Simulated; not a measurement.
**5 guesses for GaSe₄ and where they end**

Method: DFT PBE, scalar-relativistic, plane waves, PAW. All cells share a 420 eV cutoff and Γ-centred k meshes spaced about 0.3 Å⁻¹ or finer (0.25 for metals, 2π included). No spin polarisation in the final relaxations.

Each guess was relaxed in cell and atoms at zero pressure, within the symmetry of its start. These are static total energies at zero pressure. Coordination counts Se atoms around Ga (those within 1.25 times the shortest such distance or 1.15 times the sum of covalent radii; the shortest distance is added where it is long for a bond).

```
guess                            made from  start group  V start (Å³/atom)  end group  V end (Å³/atom)  coordination at the end  gap on mesh (eV)  E over the lowest end (meV/atom)
    1  a cell proposed by chemical analogy       P4/mcc               25.1     P4/mcc             24.0          Ga 8 from 2.9 Å                 0                               144
    2                            Pd4S type      P-42_1c               23.7    P-42_1c             27.8                     Ga 4                 0                                22
    3  a cell proposed by chemical analogy        P-3m1               25.1      P-3m1             27.3                     Ga 3              0.41                                 0
    4                            Co4H type        P-3m1               23.6      P-3m1             21.9                     Ga 6                 0                               140
    5  a cell proposed by chemical analogy     P4_2/mcm               25.2          ?                ?                        ?                 ?                                 ?
```

Guess 5 as it starts:

```
Ga Se
1.0
     5.10000    0.00000    0.00000
     0.00000    5.10000    0.00000
     0.00000    0.00000    9.70000
Ga Se
2 8
Direct
  0.00000 0.00000 0.75000
  0.00000 0.00000 0.25000
  0.72300 0.27700 0.62400
  0.27700 0.72300 0.62400
  0.72300 0.72300 0.87600
  0.27700 0.27700 0.87600
  0.72300 0.27700 0.37600
  0.27700 0.72300 0.37600
  0.27700 0.27700 0.12400
  0.72300 0.72300 0.12400
```

Problem. Predict the end of this guess and its energy over the lowest end.

Solution. It ends in space group P4_2/mcm (No. 132), with a = 5.556 Å, c = 9.466 Å, 29.2 Å³/atom and no gap. It lies 54 meV/atom over the lowest end, above guess 2 and below guess 4. Counting Se atoms around Ga, this end has Ga 4 and the lowest (guess 3) has Ga 3. This end holds Se–Se pairs (shortest 2.36 Å); in the lowest (guess 3) the shortest Se–Se distance is 2.68 Å, near bonding range too.

```
Ga Se
1.0
     5.55551    0.00000    0.00000
     0.00000    5.55551    0.00000
     0.00000    0.00000    9.46615
Ga Se
2 8
Direct
  0.00000 0.00000 0.75000
  0.00000 0.00000 0.25000
  0.72755 0.27245 0.62482
  0.27245 0.72755 0.62482
  0.72755 0.72755 0.87518
  0.27245 0.27245 0.87518
  0.72755 0.27245 0.37518
  0.27245 0.72755 0.37518
  0.27245 0.27245 0.12482
  0.72755 0.72755 0.12482
```

Formation energies are uncorrected and refer to the elements' standard structures at the same level.

Problem. Is the lowest end bound against the elements?

Solution. Yes: its formation energy is −0.135 eV/atom. A negative formation energy is needed for stability but isn't enough: competing phases decide.

The k mesh leaves some 4 meV/atom of noise in the energy of each metallic cell. No dispersion correction is applied, so the spacing and binding between layers, chains or molecules are poorly described (P-3m1 at 27.3 Å³/atom, P-42_1c, P4_2/mcm, P-3m1 at 21.9 Å³/atom), and this can change margins and order among such cells. Kohn–Sham gaps at this level usually fall short of measured ones. In P-3m1 at 21.9 Å³/atom an odd number of electrons in the primitive cell allows no gap without spin; a larger cell or a magnetic state could open one. The reference form of Se is held partly by dispersion forces, which this level lacks. Cells relaxed within their symmetry can be saddle points. A lower structure may well exist outside this small set. Some structure types and database cells were kept out of the candidates from the start, so a known form may be missing.

Timing: 10 of the runs behind this (PBE cell relaxation; inputs of 5 to 10 atoms) took 41 s to 4.8 min of wall time each (median 2 min), on one thread of Intel Xeon at 2.7 GHz. Launch command: `dft run input.yaml --threads 1 --pin off --max-ram 2560MiB --backend cpu --events-out ev --progress --plain --runs-dir out`. The hosts were shared, and the program was a development build.
